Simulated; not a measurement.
Method: DFT PBE, scalar-relativistic, plane waves, PAW. All cells share a 420 eV cutoff and Γ-centred k meshes spaced at most about 0.3 Å⁻¹ (about 0.25 or finer for metals, 2π included). No spin polarisation.

Each guess is relaxed in cell and atoms at zero pressure, on a coarse mesh first where it starts far from rest and then on a converged one. The steps can't lower the symmetry of the start, but it can rise. Energies are static (0 K, no zero-point motion).

Two unrelaxed guesses for GaSb₂:

A.

```
CELL_PARAMETERS angstrom
3.83005 0.00000 0.00000
-1.91502 3.31692 0.00000
0.00000 0.00000 6.14626
ATOMIC_POSITIONS crystal
Ga 0.00000 0.00000 0.50000
Sb 0.33333 0.66667 0.25212
Sb 0.66667 0.33333 0.74788
```

B.

```
CELL_PARAMETERS angstrom
4.05540 0.00000 0.00000
0.00000 4.05540 0.00000
0.00000 0.00000 8.40150
ATOMIC_POSITIONS crystal
Ga 0.00000 0.50000 0.72617
Ga 0.50000 0.00000 0.27383
Sb 0.00000 0.50000 0.36784
Sb 0.50000 0.00000 0.63216
Sb 0.00000 0.00000 0.00000
Sb 0.50000 0.50000 0.00000
```

Task: Which guess leads to the lower structure, and by how much?

Result: A ends lower, by 148 meV/atom. A: P-3m1 at 26.0 Å³/atom → P-3m1 at 26.3 Å³/atom; B: P4/nmm at 23.0 Å³/atom → P4/nmm at 26.8 Å³/atom. Counting Sb atoms around Ga (those within 1.25 times the shortest such distance or 1.15 times the sum of covalent radii), the end of A has Ga 6 and the end of B has Ga 5. The end of B holds Sb–Sb nets (shortest 2.99 Å); in the end of A the shortest Sb–Sb distance is 3.08 Å, near bonding range too. End of A. Conventional cell: a = 4.213 Å, c = 5.140 Å. Around Ga lie 6 Sb at 2.93 Å; around Sb lie 3 Ga at 2.93 Å and 3 Sb at 3.08 Å. End of B. Conventional cell: a = 4.226 Å, c = 9.006 Å. Around Ga lie 5 Sb at 2.89–3.05 Å; around Sb on a site of symmetry -4m2 lie 4 Sb at 2.99 Å and 4 Sb at 3.47 Å; Sb on a site of symmetry 4mm is surrounded by 5 Ga at 2.89–3.05 Å and 4 Sb at 3.47 Å.

Ends held by symmetry can be saddle points. Even the lowest of the cells shown lies +0.04 eV/atom against the elements. These runs have no spin–orbit coupling, which can matter for Sb. Some structure types and database cells were kept out of the candidates from the start, so a known form may be missing.
